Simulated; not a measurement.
**Guessed and relaxed cells of GaNi2O5**

This trial cell of GaNi2O5 was written down by chemical analogy (Cmcm, No. 63). Its size is a guess.

POSCAR.start

```
Ga Ni O
1.0
     1.78500   -4.69000    0.00000
     1.78500    4.69000    0.00000
     0.00000    0.00000    9.56000
Ga Ni O
2 4 10
Direct
  0.19000 0.81000 0.25000
  0.81000 0.19000 0.75000
  0.86500 0.13500 0.43500
  0.86500 0.13500 0.06500
  0.13500 0.86500 0.93500
  0.13500 0.86500 0.56500
  0.04800 0.95200 0.38500
  0.04800 0.95200 0.11500
  0.31000 0.69000 0.43000
  0.31000 0.69000 0.07000
  0.95200 0.04800 0.88500
  0.95200 0.04800 0.61500
  0.69000 0.31000 0.93000
  0.69000 0.31000 0.57000
  0.23500 0.76500 0.75000
  0.76500 0.23500 0.25000
```

The calculation used DFT PBE, scalar-relativistic, plane waves, PAW. Cutoff 420 eV, Gaussian smearing, Γ-centred meshes. Cell and atoms relax first on a coarse mesh, the cell is then made exact in the group found at 0.06 to 0.08 Å, and last on a converged mesh; the steps can't lower the symmetry of their start. Collinear spin, starting moments Ni 2.0 (×4) μB.

POSCAR.end

```
Ga Ni O
1.0
     1.89317   -4.68824    0.00000
     1.89317    4.68824    0.00000
     0.00000    0.00000    9.47753
Ga Ni O
2 4 10
Direct
  0.19812 0.80188 0.25000
  0.80188 0.19812 0.75000
  0.85970 0.14030 0.44229
  0.85970 0.14030 0.05771
  0.14030 0.85970 0.94229
  0.14030 0.85970 0.55771
  0.04953 0.95047 0.38586
  0.04953 0.95047 0.11414
  0.31333 0.68667 0.44246
  0.31333 0.68667 0.05754
  0.95047 0.04953 0.88586
  0.95047 0.04953 0.61414
  0.68667 0.31333 0.94246
  0.68667 0.31333 0.55754
  0.22897 0.77103 0.75000
  0.77103 0.22897 0.25000
```

The symmetry stays Cmcm (No. 63). The volume per atom grows by 5.1 %, from 10.0 to 10.5 Å³. The shortest distance goes from 1.78 Å (Ni–O) to 1.84 Å (Ni–O).

- Volume per atom: 10.51 Å³
- Density: 5.27 g/cm³
- Formation energy: −0.98 eV/atom
- Gap on the 10×10×4 mesh of the 16-atom cell: 0 eV (a metal)
- Net moment per atom: 0.00 μB
- Moment by site: all under 0.1 μB

Energies over the elements count from the elements' standard structures at the same level (O₂ as a molecule), with no fitted energy shifts. It lies below the elements, which doesn't yet make it stable against other compounds or structures.

The last run used collinear spin and Gaussian smearing of 0.10 eV. In such compounds of Ni a zero gap at this level may well be an artefact, since no Hubbard U is applied. A structure relaxed within its symmetry needn't be a true minimum. Site moments count only spheres around the atoms; the net moment includes the space between them.

Run times: of two of the runs behind this (PBE cell relaxation; inputs of 16 atoms), the shorter needed 4.1 min of wall time and the longer 13 min, on one thread of Intel Xeon 6975P-C (Granite Rapids). Launch command: `dft run input.yaml --threads 1 --pin off --max-ram 2560MiB --backend cpu --events-out ev --progress --plain --runs-dir out`. The hosts were shared, so the times are rough. The program was a development build.
